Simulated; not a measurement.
**Relaxing silicon (hcp)**

Level of theory: DFT, BLYP, plane waves (420 eV) with PAW, scalar-relativistic. (PAW data from PBE, frozen cores regenerated.)

k-point mesh 13×13×7, Fermi-Dirac smearing 0.1 eV, no spin polarisation. Cell and atoms relax.

Starting structure:

```
Si
1.0
     2.76918    0.00000    0.00000
    -1.38459    2.39818    0.00000
     0.00000    0.00000    4.52207
Si
2
Direct
  0.33333 0.66667 0.25000
  0.66667 0.33333 0.75000
```

Task: What cell does the relaxation end in?

Result: P6_3/mmc with a = 2.728 Å, c = 5.140 Å (c/a = 1.884); 16.57 Å³ per atom against 15.02 at the start (10.3 %).

Task: How much energy does the relaxation gain?

Result: 33.8 meV per atom.

Time and hardware: the BLYP relaxation behind this (2 atoms in its input) took 8.8 s of wall time on 2 threads of Intel Xeon Platinum 8488C (Sapphire Rapids). The host was shared, and the program was a development build.
